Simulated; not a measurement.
Theory: DFT PBE, scalar-relativistic, plane waves, PAW. Cutoff 420 eV, Γ-centred meshes of about 0.25 Å⁻¹ or finer for metals and 0.3 Å⁻¹ for insulators (2π included), Gaussian smearing. No spin polarisation.

All energies are static (0 K, no zero-point motion).

Compare these two cells of La₆N, each relaxed at this level.

A.

```
La N
1.0
     6.59173    0.00000    0.00000
    -3.29586    5.70860    0.00000
     0.00000    0.00000   12.39788
La N
12 2
Direct
  0.66728 0.65029 0.63475
  0.98301 0.65029 0.86525
  0.98301 0.33272 0.63475
  0.34971 0.33272 0.86525
  0.34971 0.01699 0.63475
  0.66728 0.01699 0.86525
  0.33272 0.98301 0.13475
  0.01699 0.66728 0.36525
  0.65029 0.98301 0.36525
  0.01699 0.34971 0.13475
  0.65029 0.66728 0.13475
  0.33272 0.34971 0.36525
  0.66667 0.33333 0.75000
  0.33333 0.66667 0.25000
```

B.

```
La N
1.0
     3.70783    0.00000    0.00000
    -1.85392    3.21108    0.00000
     0.00000    0.00000   19.00851
La N
6 1
Direct
  0.66667 0.33333 0.41834
  0.33333 0.66667 0.58166
  0.33333 0.66667 0.07444
  0.66667 0.33333 0.92556
  0.00000 0.00000 0.73747
  0.00000 0.00000 0.26253
  0.00000 0.00000 0.00000
```

**Question.** Which form is favoured at zero pressure, and by what margin per atom?

**Answer.** B is lower, by 25 meV/atom. A has space group P-31c (No. 163), 33.3 Å³/atom and no gap on its mesh; B has space group P-3m1 (No. 164), 32.3 Å³/atom and no gap. The denser one is the lower, and pressure would at first widen the difference. In A, around La lie 1 N at 2.53 Å and 12 La at 3.54–4.03 Å; around N lie 6 La at 2.53 Å. In B, La on its first site has 12 La at 3.65–3.77 Å; La on its second site is surrounded by 3 N at 2.57 Å, 9 La at 3.55–3.71 Å and 3 La at 4.17 Å; N has 6 La at 2.57 Å; 1 more site not described. Both come from trial cells of a structure search.

The k mesh leaves some 4 meV/atom of noise in the energy of each metallic cell. A magnetic state wasn't ruled out in cells without spin, among them P-31c, P-3m1. Cells relaxed within their symmetry can be saddle points.

Of two of the runs behind this (PBE cell relaxation; inputs of 7 to 14 atoms), the shorter took 6.7 min of wall time and the longer 15 min, on one thread of Intel Xeon at 2.5 GHz (Skylake/Cascade Lake). Launch command: `dft run input.yaml --threads 1 --pin off --max-ram 2560MiB --backend cpu --events-out ev --progress --plain --runs-dir out`. The hosts were shared, so the times are rough. The program was a development build.
